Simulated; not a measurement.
## What strain does to SnS₂ (CdCl2 type)

SnS₂ in the CdCl2-type structure, relaxed with r2SCAN+rVV10. The symmetry is R-3m (No. 166, trigonal); conventional cell a = 3.661 Å, c = 18.053 Å, 23.29 Å³ an atom. Around Sn lie 6 S at 2.57 Å; around S lie 3 Sn at 2.57 Å.

The axes x, y and z are those of this cell:
```
Sn S
1.0
     1.83073    1.05697    6.01760
    -1.83073    1.05697    6.01760
     0.00000   -2.11394    6.01760
Sn S
1 2
Direct
  0.00000 0.00000 0.00000
  0.25234 0.25234 0.25234
  0.74766 0.74766 0.74766
```

Unstrained: With PBE the valence top lies at Γ–S₀ (0.50 of the way from Γ) and the conduction bottom at F, 1.108 eV higher; the smallest vertical gap, at F, is 1.298 eV. r2SCAN gives an indirect gap of 1.401 eV, from Γ–S₀ (0.45 of the way from Γ) to F; the least direct gap is 1.601 eV at F. HSE06 gives an indirect gap of 1.953 eV, from Γ–S₀ (0.45 of the way from Γ) to F; the least direct gap is 2.181 eV at F. Meshes: PBE 8×8×8, r2SCAN 8×8×8, HSE06 6×6×6. Strains are changes of length per length, and xy shears are angles. After each strain the atoms were relaxed again with r2SCAN+rVV10 in this cell and within any symmetry left, so distortions that break it or need a larger cell weren't tested; points keep the names that they have in the unstrained zone. The cell comes from a prototype generator: it can be a known phase or a hypothetical one. Spin polarisation is off.

Changes of the least gap in eV (an overlap counts as a negative gap):

| strain | volume change (%) | space group | PBE | r2SCAN | HSE06 |
| --- | --- | --- | --- | --- | --- |
| uniaxial +5.21 % along z | +5.2 | R-3m | – | +0.246 | – |
| xy shear, engineering strain (angle) -0.93 % | 0.0 | P-1 | – | -0.045 | – |

Uniaxial +5.21 % along z, other directions held. r2SCAN: the gap goes from 1.401 to 1.647 eV (+0.246 eV).

Xy shear, engineering strain (angle) -0.93 %. r2SCAN: the gap goes from 1.401 to 1.356 eV (-0.045 eV).

Spin-orbit coupling is left out.

Where an edge lies off the special points, it is a point of the mesh or the k point where a search put PBE's edge or least direct gap, reused for the other functionals, whose own edges may lie a little apart.

Cost: 8 timed runs behind this (inputs of 3 atoms) took 3.5 s to 3.8 min of wall time each (median 11 s), on 2 to 4 threads of Arm Neoverse V1. Of these: PBE band structure, 3.5 s on 2 threads; r2SCAN single point (3 runs), 3.7 to 12 s each on 2 to 4 threads; r2SCAN+rVV10 relaxation, 53 s on 2 threads; HSE06 single point, 3.8 min on 2 threads. Launch command of the longest: `dft run input.yaml --threads 2 --pin off --max-ram 2211MiB --backend cpu --events-out ev --progress --plain --runs-dir out`. This isn't a like-for-like benchmark. The hosts were shared, and the program was a development build.
